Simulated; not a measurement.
WSTe (Janus 1T monolayer), relaxed with r2SCAN: 4 runs in a PAW code, each a calculation of independent-particle optics. The sheet's in-plane cell has a = 3.345 Å, b = 3.345 Å (γ = 120.0°), and its outermost atoms lie 3.41 Å apart along the normal. W has 3 S at 2.41 Å and 3 Te at 2.76 Å; S has 3 W at 2.41 Å; Te has 3 W at 2.76 Å. All values are calculated for a non-magnetic cell, which may be hypothetical.

```xyz
3
Lattice="3.3448 0.0000 0.0000 -1.6724 2.8967 0.0000 0.0000 0.0000 30.7479" Properties=species:S:1:pos:R:3 pbc="T T F"
W     0.0000    0.0000    9.1774
S     0.0000    1.9311   10.6177
Te    1.6724    0.9656    7.2049
```
Two periodic directions, a and b.

On meshes this coarse, single peaks can be features of the mesh. No local fields, no excitons; the zone sum runs over the cells of the mesh, and ε∞ includes the bands left out of the spectrum. Up to four peaks are listed, those above 15 % of the tallest and inside the complete range; the four can differ from row to row. Rows marked drawn have settings drawn at random (some not listed).

```csv
functional,k mesh,broadening (eV),scissors (eV),range (eV),settings,direct gap on the mesh before scissors (eV),ε∞ xx,ε∞ yy,ε∞ zz,complete up to (eV),tallest peaks of mean ε₂ (eV)
PBE,6×6×1,0.1,0.00,0–12,chosen,0.56,17.97,17.97,2.99,12.0,0.45 1.10 1.65 2.35
r2SCAN,6×6×1,0.1,0.00,0–12,chosen,0.55,17.13,17.13,2.84,12.0,0.45 1.15 1.70 2.45
PBE,6×6×1,0.1,0.08 (to HSE06),0–12,chosen,0.56,16.17,16.17,2.96,12.0,0.50 1.20 1.75 2.40
r2SCAN,6×6×1,0.4,0.00,0–10,drawn,0.55,18.80,18.80,2.86,10.0,0.60 3.45 6.30
```

A sheet's ε refers to the whole height of the cell: ε − 1 falls as one over that height, zz lacks the depolarisation, and means are over the plane.

The fundamental gap is indirect (0.33 eV with PBE on 6×6×1); the table holds the direct one.

Spin-orbit coupling is left out, which matters wherever the heavy atoms make up the band edges.

Timing: 4 timed runs behind this (inputs of 3 atoms) took 25 to 46 s of wall time each, on 2 threads of AMD EPYC 7R13 (Zen 3). Launch command: `dft run input.yaml --threads 2 --pin off --max-ram 20275MiB --backend cpu --events-out ev --progress --plain --runs-dir out`. The hosts were shared, and the program was a development build.
